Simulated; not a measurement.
## Calculated with an electronic-structure code: AlAgSe2, relaxation

input.yaml:

```yaml
crystal:
  lattice:
    - [0.0, 5.969099, 0.0]
    - [5.969099, 0.0, 0.0]
    - [2.98455, 2.98455, -5.607881]
  atoms:
    - { symbol: Al, position: [0.5, 0.5, 0.0] }
    - { symbol: Al, position: [0.25, 0.75, 0.5] }
    - { symbol: Ag, position: [0.0, 0.0, 0.0] }
    - { symbol: Ag, position: [0.75, 0.25, 0.5] }
    - { symbol: Se, position: [0.375, 0.385, 0.75] }
    - { symbol: Se, position: [0.615, 0.125, 0.25] }
    - { symbol: Se, position: [0.875, 0.865, 0.75] }
    - { symbol: Se, position: [0.135, 0.625, 0.25] }
  symmetry: { tolerance: 0.0003 }
kpoints:
  mp_grid: { grid: [5, 5, 5], shift: [0, 0, 0] }
magnetization:
  spin_polarized: false
scf:
  occupations: { method: fermi_dirac }
  lower_state_search: "off"
hamiltonian:
  pseudopotentials: { kind: paw }
  xc: pbe
basis:
  ecutwfc: 420
  fft_grid_basis: typed
relax:
  max_steps: 60
  cell: { p_target: 0.0 }
output:
  forces: true
  stress: true
  eigenvalues: true
  bader: true
  populations: true
  elf: true
  write_potential: true
  volumetric_format: npy
  dos:
    e_range: [-12, 8]
    de: 0.05
    projected: { site_lists: { Ag: [Ag], Al: [Al], Se: [Se] } }
checkpoint:
  read: saved_state
```

Launch command:

```bash
dft run input.yaml --threads 2 --pin off --max-ram 3584MiB --backend cpu --events-out ev --progress --plain --runs-dir out
```

Origin of the cell: a known structure type with other elements, at an estimated volume, so it need not be a known compound.

The smearing width isn't typed, so it takes its default of 0.1 eV.

The saved state is a converged single point of the same cell.

Output (shortened):

```
Pseudopotentials: kind: paw
Pseudopotential: Al, paw, valence charge 3, recommended cutoff 420 eV (normal), Al.paw
Pseudopotential: Ag, paw, valence charge 19, recommended cutoff 420 eV (normal), Ag.paw
Pseudopotential: Se, paw, valence charge 16, recommended cutoff 420 eV (normal), Se.paw
Functional definition: PBE
  exchange = pbe_x(kappa = kappa, mu = beta*pi^2/3)
  correlation = pbe_c(beta = beta)
Crystal: 8 atoms, lattice volume = 199.810 Å³
Basis set: ecut = 420 eV, 3903 PW (Γ), exchange–correlation on 80×80×96 points (8 copies of the dense FFT grid, shifted against one another)
Bands: 65, of which v1, the nominal top of the filled ones, is band 54 counted from 1 (53 counted from 0)
Symmetry: 8 space group operations
[… 9 lines left out …]
Initial density: read from a saved state, or passed on in memory by an earlier SCF of this step, an earlier step, the calling program or the single point that the run made first
Functional: x = pbe(κ = 0.804, μ = 0.219515), c = pbe(β = 0.066725)
SCF iter   1: F=—  HF=-38137.014459 eV  Δρ=4.37e-4  dr2=3.64e-4
SCF iter   2: F=—  HF=-38137.014932 eV  Δρ=2.26e-4  dr2=7.52e-5
SCF iter   3: F=—  HF=-38137.015165 eV  Δρ=1.02e-4  dr2=2.15e-5
SCF iter   4: F=—  HF=-38137.015215 eV  Δρ=2.16e-5  dr2=1.09e-6
SCF iter   5: F=-38137.015218 eV  HF=-38137.015218 eV  Δρ=4.97e-6  dr2=5.94e-8
relax step   1: F+E_penalty+E_count = -38137.015218 eV  Δ(F+E_penalty+E_count) = +0.000e0 eV  max|allowed force component| = 1.225e0 eV/Å  Δτ_max = 0.0000 Å  P = +0.292 GPa  Ω = 199.810 Å³  ( […]
relax step   2: F+E_penalty+E_count = -38137.370815 eV  Δ(F+E_penalty+E_count) = -3.556e-1 eV  max|allowed force component| = 9.137e-3 eV/Å  Δτ_max = 0.1487 Å  P = -0.264 GPa  Ω = 203.192 Å³ […]
relax step   3: F+E_penalty+E_count = -38137.378191 eV  Δ(F+E_penalty+E_count) = -7.376e-3 eV  max|allowed force component| = 6.399e-3 eV/Å  Δτ_max = 0.0020 Å  P = +0.016 GPa  Ω = 202.132 Å³ […]
relax step   4: F+E_penalty+E_count = -38137.380433 eV  Δ(F+E_penalty+E_count) = -2.242e-3 eV  max|allowed force component| = 1.597e-3 eV/Å  Δτ_max = 0.0001 Å  P = +0.047 GPa  Ω = 201.931 Å³ […]
relax step   5: F+E_penalty+E_count = -38137.380454 eV  Δ(F+E_penalty+E_count) = -2.161e-5 eV  max|allowed force component| = 5.793e-4 eV/Å  Δτ_max = 0.0005 Å  P = -0.004 GPa  Ω = 202.121 Å³ […]
relax step   6: F+E_penalty+E_count = -38137.380862 eV  Δ(F+E_penalty+E_count) = -4.079e-4 eV  max|allowed force component| = 5.975e-4 eV/Å  Δτ_max = 0.0000 Å  P = -0.003 GPa  Ω = 202.121 Å³  stress off target by 6.00e-3 GPa […]
SCF 6 converged in 8 iterations: F = -38137.380862 eV  dr2 = 3.98e-12
basis re-selected at this cell: Δ(F+E_penalty+E_count) = -4.079e-4 eV, ΔP = +0.001 GPa vs the last step (what re-selecting the basis moved, of the pressure what is left beyond the Pulay corre […]
SCF converged after 8 iterations
Free energy (F): -38137.380862 eV
Harris-Foulkes:  -38137.380862 eV  (|F-HF|=7.28e-12)
Internal energy: -38137.380465 eV  (E = F + TS)
E sigma→0 (E₀):  -38137.380663 eV
Entropy (-TS):   -0.000397 eV (-0.050 meV/atom)
Fermi energy:    7.446230 eV
--- Per-component energies (eV) ---
  E_band       = -2379.731913
  E_kinetic    = 1575.694235
  E_local      = -17781.788177  (includes V_loc(G=0)·N_el)
  E_nonlocal   = -2199.383978
  E_hartree    = 8451.488652
  E_xc         = -863.879862
  E_vxc        = -917.489164  (∫ρ·V_xc dr)
  E_paw        = -16387.513501  (= ΣΔE_a)
  E_vpaw       = 40.259396  (= ΣTr[D̂ρ^β])
  E_aug_tail   = -0.001758  (compensation charges beyond the density's cutoff)
  E_ewald      = -10931.996077
  E_smearing   = -0.000397  (= −TS)
  Σ components = -38137.380862   (vs F -38137.380862, Δ=0.00e0)
--- Forces (eV/Å), atoms counted from 1 ---
  atom   1  Al     0.000000     0.000000    -0.000000
  atom   2  Al    -0.000000     0.000000    -0.000000
  atom   3  Ag     0.000000     0.000000    -0.000000
  atom   4  Ag     0.000000     0.000000    -0.000000
  atom   5  Se     0.000597    -0.000000     0.000000
  atom   6  Se     0.000000    -0.000597    -0.000000
  atom   7  Se    -0.000597     0.000000    -0.000000
  atom   8  Se    -0.000000     0.000597     0.000000
  max |Σ_I F_I| component: 7.22e-17 eV/Å
--- Stress (GPa, compression-positive) ---
       -0.001403      -0.000000       0.000000
       -0.000000      -0.001403       0.000000
        0.000000       0.000000      -0.006004
  P = ⅓ Tr σ = -0.0029 GPa (-0.029 kbar)
--- Relaxed structure (5 steps of the walk, 5 accepted, 1 SCFs on fresh bases) ---
  F+E_penalty+E_count = -38137.380862 eV   max|allowed force component| = 5.975e-4 eV/Å   (the final SCF, on the basis selected at the relaxed cell)
  cell:  # Å, volume = 202.1213 Å³
    - [-5.994e-15, 6.027682, 2.687e-7]
    - [6.027682, -5.994e-15, 2.687e-7]
    - [3.013841, 3.013841, -5.563029]
  atoms:
    - { symbol: Al, position: [0.500000, 0.500000, 0.0] }
    - { symbol: Al, position: [0.250000, 0.750000, 0.500000] }
    - { symbol: Ag, position: [-5.818e-19, 2.893e-19, 0.0] }
    - { symbol: Ag, position: [0.750000, 0.250000, 0.500000] }
    - { symbol: Se, position: [0.375000, 0.410355, 0.75] }
    - { symbol: Se, position: [0.589645, 0.125000, 0.250000] }
    - { symbol: Se, position: [0.875000, 0.839645, 0.75] }
    - { symbol: Se, position: [0.160355, 0.625000, 0.250000] }
--- Löwdin populations: 8 sites ---
  site symbol       q [e]
     0     Al      2.4895
     1     Al      2.4895
     2     Ag     18.4668
     3     Ag     18.4668
     4     Se     16.4137
     5     Se     16.4137
     6     Se     16.4137
     7     Se     16.4137
  spilling = 0.004005 (of n_electrons = 108.000000)
--- Bader charges: 8 sites ---
  site symbol  charge [e]  shift [e]
     0     Al      2.1047     0.0006
     1     Al      2.1047     0.0006
     2     Ag      0.2921     0.0016
     3     Ag      0.2921     0.0016
     4     Se     -1.1984     0.0005
     5     Se     -1.1984     0.0005
     6     Se     -1.1984     0.0005
     7     Se     -1.1984     0.0005
  estimated error of the sums over rays = 3.9e-4 e
```

Before:

Space group I-42d (No. 122); the run's cell has a = 5.969 Å, b = 5.969 Å, c = 7.019 Å, α = 64.84°, β = 64.84°, γ = 90.00°. Shortest distances: Al–Se 2.50 Å, Ag–Se 2.57 Å.

After:

Space group I-42d (No. 122); the run's cell has a = 6.028 Å, b = 6.028 Å, c = 7.008 Å, α = 64.53°, β = 64.53°, γ = 90.00°. Shortest distances: Al–Se 2.42 Å, Ag–Se 2.68 Å.

| Property | Result |
| --- | --- |
| Free energy lowered by | 45.7 meV/atom |
| Volume change | 1.16 % |
| Final pressure | 0.00 GPa |
| Relaxation steps listed | 6 |
| Formation energy (elements under the same functional, gases as molecules, uncorrected) | -0.619 eV/atom |

Caveats: the relaxation held the start's symmetry, so the end may be a saddle point.

The run took 120 s of wall time on 2 CPU thread(s) of a shared host, from a saved density.
